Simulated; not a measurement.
A plane-wave DFT run (scalar-relativistic PAW potentials unless the input names others): input and command.

```yaml
crystal:
  lattice:
    - [24.8, 0.0, 0.0]
    - [0.0, 10.0, 0.0]
    - [0.0, 0.0, 7.2445621901]
  atoms:
    - { symbol: Ga, position: [0.6478349597, 0.3523196067, 0.3428313246] }
    - { symbol: Ga, position: [0.5775008882, 0.6852312442, 0.3290090885] }
    - { symbol: Ga, position: [0.6340715581, 0.5419970899, 0.8251374594] }
    - { symbol: Ga, position: [0.4224991118, 0.6852312442, 0.3290090885] }
    - { symbol: Ga, position: [0.5, 0.7362199928, 0.831434957] }
    - { symbol: Ga, position: [0.3521650403, 0.3523196067, 0.3428313246] }
    - { symbol: Ga, position: [0.3659284419, 0.5419970899, 0.8251374594] }
    - { symbol: Sb, position: [0.6601633464, 0.5769467447, 0.1695000172] }
    - { symbol: Sb, position: [0.693088711, 0.3584905921, 0.663518796] }
    - { symbol: Sb, position: [0.5, 0.8169425208, 0.1711325418] }
    - { symbol: Sb, position: [0.5931201005, 0.7522714995, 0.6703375222] }
    - { symbol: Sb, position: [0.3398366536, 0.5769467447, 0.1695000172] }
    - { symbol: Sb, position: [0.4068798995, 0.7522714995, 0.6703375222] }
    - { symbol: Sb, position: [0.306911289, 0.3584905921, 0.663518796] }
    - { symbol: H, position: [0.6268688433, 0.2228994377, 0.2443353212] }
    - { symbol: H, position: [0.3731311567, 0.2228994377, 0.2443353212] }
    - { symbol: H, position: [0.6574448129, 0.2295860636, 0.7630935914] }
    - { symbol: H, position: [0.3425551871, 0.2295860636, 0.7630935914] }
basis:
  ecutwfc: 420
kpoints:
  mp_grid: { grid: [1, 1, 5] }
hamiltonian:
  xc: pbesol
scf:
  occupations: { method: gaussian, width: 0.05 }
  max_iter: 2
output:
  forces: true
  eigenvalues: true
  stress: true
```

```bash
dft run input.yaml --threads 4 --pin off --max-ram 11264MiB --backend cpu --events-out ev --progress --plain --runs-dir out
```

Abridged log:
```
Pseudopotentials: kind: paw
Pseudopotential: Ga, paw, valence charge 13, recommended cutoff 420 eV (normal)
Pseudopotential: Sb, paw, valence charge 15, recommended cutoff 420 eV (normal)
Pseudopotential: H, paw, valence charge 1, recommended cutoff 420 eV (normal)
Functional definition: PBEsol
Crystal: 18 atoms, lattice volume = 1796.651 Å³
Basis set: ecut = 420 eV, 35187 PW (Γ), exchange–correlation on 360×144×100 points (8 copies of the dense FFT grid, shifted against one another)
Bands: 120, of which v1, the nominal top of the filled ones, is band 100 counted from 1 (99 counted from 0)
Symmetry: 2 space group operations
Space group: Pm (ITA 6), of the structure as read, at distance tolerance 1.2e-4 Å
k-points: 3 of 5 (time reversal used)
Initial density: superposition of atomic densities (neutral atoms: chi_scale 0, normalization atom), corrected by the library's trained network
Initial wavefunctions: pseudopotential atomic-orbital guess
Functional: x = pbesol(κ = 0.804, μ = 0.12345679), c = pbesol(β = 0.046)
SCF iter   1: F=—  HF=-71115.888707 eV  |F-HF|=—  |Δ(HF+E_count)|=         —  Δρ=2.20e-3  dr2=1.27e-1  ethr=1.77e-3  ⟨swp⟩=11.0  Hψ=4007  notcnv=0
SCF iter   2: F=—  HF=-71115.875061 eV  |F-HF|=—  |Δ(HF+E_count)|=   1.36e-2  Δρ=7.74e-4  dr2=2.24e-2  ethr=6.37e-5  ⟨swp⟩=9.7  Hψ=2318  notcnv=0
```

Q: What should be changed?

A: The fault is too few SCF iterations (scf.max_iter: not typed → 2, the first being the value of the sound run). Setting it back cures it. The log, from which this was withheld above, says: «Error: did not converge after 2 iterations: dr2 = 2.24e-2 (threshold 1.00e-7), under the density mixer `msr1`, which `scf.mixing.algorithm: auto` chose by the deck's other keys (type `scf.mixing.algorithm: msr1` to keep it); raise `scf.max_iter`, which need not help a stalled SCF, or adjust the mixing (`scf.mixing`) or, under a smearing, its width (`scf.occupations.width` …» The run stopped without converging. A reference run on usual settings, whose relaxation ended at this geometry, converged, and the end of its own relaxation has pressure -0.01 GPa (averaged over a cell that holds vacuum), largest force 0.026 eV/Å, gap on the mesh 1.34 eV.

The run took 7.9 s on 4 threads of Intel(R) Xeon(R) 6975P-C (Granite Rapids), with other jobs on the host, peak memory 2.9 GiB.